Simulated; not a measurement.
## A substitution in LaPd3

Level of theory: DFT, PBE, scalar-relativistic, spin polarisation where moments were expected; plane waves to 420 eV with PAW datasets, Gaussian smearing of 0.05 eV.

LaPd3 was relaxed to zero pressure in the AuCu3-type structure.

Symmetry: Pm-3m, No. 221, cubic system. The conventional cell has a = 4.230 Å, b = 4.230 Å, c = 4.230 Å, α = 90.00°, β = 90.00°, γ = 90.00°. Around La (site symmetry m-3m) lie 12 Pd at 2.99 Å. Pd (site symmetry 4/mmm) has 4 La at 2.99 Å and 8 Pd at 2.99 Å as nearest neighbours. Neighbours are those within 15 % of a site's shortest distance, so a longer bond may be listed from one end only.

Results for LaPd3: a (Å) 4.230, V (Å³/atom) 18.92, shortest unlike bond (Å) 2.99, gap (eV) metal, B0 (GPa) 109, E_f (eV/atom) -0.80.

Q: All La is replaced by Lu and the cell relaxed again in the same space group. What comes out?

A: LuPd3: a (Å) 4.088, V (Å³/atom) 17.08, shortest unlike bond (Å) 2.89, gap (eV) metal, B0 (GPa) 134, E_f (eV/atom) -0.88.

The volume changes by −9.7 %, or −3.4 % in mean length, and the shortest unlike bond by -0.10 Å. The bulk modulus goes from 109.0 to 134.3 GPa, as V^−2.0: with like bonding the larger cell is the softer. The formation energy moves by -0.08 eV/atom, so LuPd3 is the more strongly bound against its own elements. From La to Lu the volume falls from 18.92 to 17.08 Å³/atom, 0.24 % in length per added proton. This is the lanthanide contraction: the added 4f electrons screen the growing nuclear charge poorly, so the outer shells shrink.

The heavy elements are treated without spin–orbit coupling. E_f is the formation energy from the elements run alike, at 0 K, without zero-point energy; it is good to about 0.01 eV/atom as a calculation.

All runs used the PAW datasets of the set soft_2.

Time and hardware: 16 of the runs behind this (PBE single point; inputs of 4 atoms) took 3.7 to 35 s of wall time each (median 4.8 s), on 2 threads of Arm Neoverse N1 or Arm Neoverse V2. Launch command: `dft run input.yaml --threads 2 --pin off --max-ram 2662MiB --backend cpu --events-out ev --progress --plain --runs-dir out`. The hosts were shared, and the program was a development build.
